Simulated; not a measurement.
A simulated pattern of a form of MgSe. Kinematic powder pattern with Cu Kα radiation (1.5418 Å), neutral-atom form factors and the Lorentz–polarisation factor, no thermal motion; peaks from 8° to 90° over 1 % of the strongest.

| 2θ (°) | d (Å) | I (%) |
| --- | --- | --- |
| 24.14 | 3.687 | 64 |
| 25.97 | 3.432 | 46 |
| 27.46 | 3.248 | 100 |
| 35.74 | 2.512 | 29 |
| 42.46 | 2.129 | 55 |
| 46.73 | 1.944 | 54 |
| 49.44 | 1.844 | 8.8 |
| 50.45 | 1.809 | 43 |
| 51.31 | 1.780 | 17 |
| 53.40 | 1.716 | 2.5 |
| 56.68 | 1.624 | 7.5 |
| 59.42 | 1.556 | 2.7 |
| 64.97 | 1.435 | 20 |
| 67.17 | 1.394 | 6.9 |
| 68.73 | 1.366 | 14 |
| 70.49 | 1.336 | 6.6 |
| 73.32 | 1.291 | 7.0 |
| 73.64 | 1.286 | 14 |
| 75.73 | 1.256 | 1.4 |
| 77.69 | 1.229 | 9.0 |
| 80.74 | 1.190 | 21 |
| 83.56 | 1.157 | 9.9 |
| 84.75 | 1.144 | 1.4 |
| 88.89 | 1.101 | 9.1 |
| 89.77 | 1.093 | 1.9 |

The cell is a computed one, relaxed with DFT PBE, scalar-relativistic, plane waves, PAW, from a structure search; it needn't be the ground state.

Problem. Which cell and structure give it?

Solution. Space group P6_3mc (No. 186), hexagonal, a = 4.258 Å, c = 6.863 Å. Mg is surrounded by 4 Se at 2.59–2.60 Å; Se has 4 Mg at 2.59–2.60 Å.

```cif
data_structure
_symmetry_space_group_name_H-M 'P6_3mc'
_symmetry_Int_Tables_number 186
_cell_length_a 4.2575
_cell_length_b 4.2575
_cell_length_c 6.8629
_cell_angle_alpha 90.000
_cell_angle_beta 90.000
_cell_angle_gamma 120.000
_cell_volume 107.73
loop_
_atom_site_label
_atom_site_type_symbol
_atom_site_symmetry_multiplicity
_atom_site_Wyckoff_symbol
_atom_site_fract_x
_atom_site_fract_y
_atom_site_fract_z
_atom_site_occupancy
Mg1 Mg 2 b 0.66667 0.33333 0.49799 1
Se1 Se 2 b 0.66667 0.33333 0.87700 1
```

This is the computed cell; others can give like lines.

One of the runs behind this, the PBE cell relaxation (4 atoms in its input), needed 8.5 s on one thread of AMD EPYC 9R45 (Zen 5), with a peak memory of 0.4 GiB. Command: `dft run input.yaml --threads 1 --pin off --max-ram 2560MiB --backend cpu --events-out ev --progress --plain --runs-dir out`. The host was shared, so the time is rough. The program was a development build.
